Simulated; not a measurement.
# Is this LaH3 structure a true minimum?

The cell was found from a structure generator's guess, not taken from experiment.

Method: DFT PBE, scalar-relativistic, plane waves, PAW. Settings: cutoff 420 eV, Γ-centred mesh 12×12×6 on the computed 8-atom cell, Gaussian smearing of 0.02 eV; no spin polarisation.

The cell below (8 atoms, space group P6_3/mmc (No. 194)) is relaxed within its symmetry.

```xyz
8
Lattice="3.9880 0.0000 0.0000 -1.9940 3.4537 0.0000 0.0000 0.0000 7.1576" Properties=species:S:1:pos:R:3 pbc="T T T"
La    0.0000    2.3025    1.7894
La    1.9940    1.1512    5.3682
H     0.0000    0.0000    1.7894
H     0.0000    0.0000    5.3682
H     0.0000    2.3025    4.2646
H     1.9940    1.1512    2.8931
H     0.0000    2.3025    6.4719
H     1.9940    1.1512    0.6858
```

For the test it was strained at random (σ = 1.5 % a component), the atoms were moved at random (σ = 0.15 Å), and all was relaxed again on a coarse 6×6×2 mesh (in the run’s order of axes) with 0.10 eV smearing, with no symmetry imposed.

Question: Is the structure stable against such a distortion?

Answer: It returns, within 1 meV/atom of the unmoved cell on that mesh and with the same symmetry when read at 0.1 Å (P-3m1 at 0.01 Å, so small strains and shifts remain). So it is stable against the distortions that fit this cell and that this random move excites. Modes that don't fit the cell aren't tested.

Wall-clock times with 8 atoms in the input, where recorded: PBE single point, 1.1 s; PBE cell relaxation (2 runs), 21 to 24 s each. They ran on one thread of Intel Xeon 6975P-C (Granite Rapids). Launch command: `dft run input.yaml --threads 1 --pin off --max-ram 2560MiB --backend cpu --events-out ev --progress --plain --runs-dir out`. Each time covers all that its run computed. The hosts were shared with other jobs. The program was a development build.
